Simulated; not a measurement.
Input

```yaml
crystal:
  lattice:
    - [0.0, 2.7144119245, 2.7144119245]
    - [2.7144119245, 0.0, 2.7144119245]
    - [2.7144119245, 2.7144119245, 0.0]
  atoms:
    - { symbol: Si, position: [0.5, 0.5, 0.5] }
    - { symbol: Si, position: [0.75, 0.75, 0.75] }
hamiltonian:
  xc: rpbe
  pseudopotentials:
    kind: paw
    paw:
      Si: "pseudopotentials/Si.paw"
basis:
  ecutwfc: 420
  fft_grid_basis: typed
kpoints:
  mp_grid: { grid: [9, 9, 9], shift: [0, 0, 0] }
magnetization:
  spin_polarized: false
scf:
  occupations: { method: fermi_dirac, width: 0.05 }
output:
  stress: true
```

Output

```
Engine: dft, x86_64-unknown-linux-gnu
Pseudopotentials: kind: paw
Pseudopotential: Si, paw, valence charge 4, recommended cutoff 420 eV (normal) 
Functional definition: RPBE
  parameter kappa = 0.804
  parameter beta = 0.06672455060314922
  exchange = rpbe_x(kappa = kappa, mu = beta*pi^2/3)
  correlation = pbe_c(beta = beta)
Crystal: 2 atoms, lattice volume = 40.000 Å³
Basis set: ecut = 420 eV, 749 PW (Γ)
Bands: 8, of which v1, the nominal top of the filled ones, is band 4 counted from 1 (3 counted from 0)
Symmetry: 48 space group operations
Space group: Fd-3m (ITA 227), of the structure as read, at distance tolerance 3.4e-5 Å
k-points: 35 of 729
Non-local potential: Si, projectors of the file, l = 0: 2, l = 1: 2, l = 2: 2
PAW form: soft (Blöchl's): semilocal exchange-correlation on the pseudo side does not see the compensation charge
PAW frozen core: Si, regenerated for the run's functional, and the local potential with it (the file was generated under x = pbe(κ = 0.804, μ = 0.2195149727645171), c = pbe(β = 0.06672455060314922))
PAW one-centre angular grid: Si, 110 points (default); XC on 64 Gauss nodes
Initial density: superposition of atomic densities (neutral atoms: chi_scale 0, normalization atom), corrected by the library's trained network
Initial wavefunctions: pseudopotential atomic-orbital guess
Functional: x = rpbe, c = pbe(β = 0.06672455060314922)
SCF iter   1: F=—  HF=-1277.787705 eV  |F-HF|=—  |Δ(HF+E_count)|=         —  Δρ=1.49e-3  dr2=5.95e-4  ethr=1.77e-3  ⟨swp⟩=5.8  Hψ=2469  notcnv=0
SCF iter   2: F=—  HF=-1277.788091 eV  |F-HF|=—  |Δ(HF+E_count)|=   3.87e-4  Δρ=6.67e-4  dr2=9.18e-5  ethr=7.44e-6  ⟨swp⟩=2.3  Hψ=708  notcnv=0
SCF iter   3: F=—  HF=-1277.788203 eV  |F-HF|=—  |Δ(HF+E_count)|=   1.12e-4  Δρ=1.37e-4  dr2=4.29e-6  ethr=1.15e-6  ⟨swp⟩=2.2  Hψ=410  notcnv=0
SCF iter   4: F=—  HF=-1277.788215 eV  |F-HF|=—  |Δ(HF+E_count)|=   1.21e-5  Δρ=1.79e-5  dr2=1.39e-7  ethr=5.36e-8  ⟨swp⟩=2.0  Hψ=422  notcnv=0
iter 5 did not close the SCF: its close was put off for the readings that it lacked (scf_convergence_deferred on its scf_iter line)
SCF iter   5: F=-1277.788216 eV  HF=-1277.788216 eV  |F-HF|=1.65e-9  |Δ(HF+E_count)|=   3.51e-7  Δρ=1.24e-6  dr2=3.20e-10  ethr=1.73e-9  ⟨swp⟩=2.0  Hψ=422  notcnv=0
SCF iter   6: F=-1277.788216 eV  HF=-1277.788216 eV  |F-HF|=8.41e-12  |Δ(HF+E_count)|=   2.17e-9  Δρ=1.76e-7  dr2=5.75e-12  ethr=4.00e-12  ⟨swp⟩=1.8  Hψ=896  notcnv=0
SCF 1 converged in 6 iterations: F = -1277.788216 eV  dr2 = 5.75e-12
SCF converged after 6 iterations
Free energy (F): -1277.788216 eV
Harris-Foulkes:  -1277.788216 eV  (|F-HF|=8.41e-12)
Internal energy: -1277.788200 eV  (E = F + TS)
E sigma→0 (E₀):  -1277.788208 eV
Entropy (-TS):   -0.000016 eV (-0.008 meV/atom)
Fermi energy:    6.624514 eV
--- Per-component energies (eV) ---
  E_band       = 10.116657
  E_kinetic    = 80.880149
  E_local      = -53.722113  (includes V_loc(G=0)·N_el)
  E_nonlocal   = 50.915233
  E_hartree    = 14.909654
  E_xc         = -110.620813
  E_vxc        = -93.345876  (∫ρ·V_xc dr)
  E_paw        = -1031.491564  (= ΣΔE_a)
  E_vpaw       = -4.430061  (= ΣTr[D̂ρ^β])
  E_aug_tail   = 0.000012  (compensation charges beyond the density's cutoff)
  E_ewald      = -228.610791
  E_core_change = -0.047966  (= ΣΔE_core)
  E_smearing   = -0.000016  (= −TS)
  E_closure    = 0.000000  (closes the sum)
  Σ components = -1277.788216   (vs F -1277.788216, Δ=0.00e0)
--- Stress (GPa, compression-positive) ---
        3.739102      -0.000000       0.000000
       -0.000000       3.739102      -0.000000
        0.000000       0.000000       3.739102
  P = ⅓ Tr σ = 3.7391 GPa (37.391 kbar)
```

Timing: the RPBE equation of state behind this (2 atoms in its input) took 0.95 s on one thread (processor not recorded). The program was a development build.
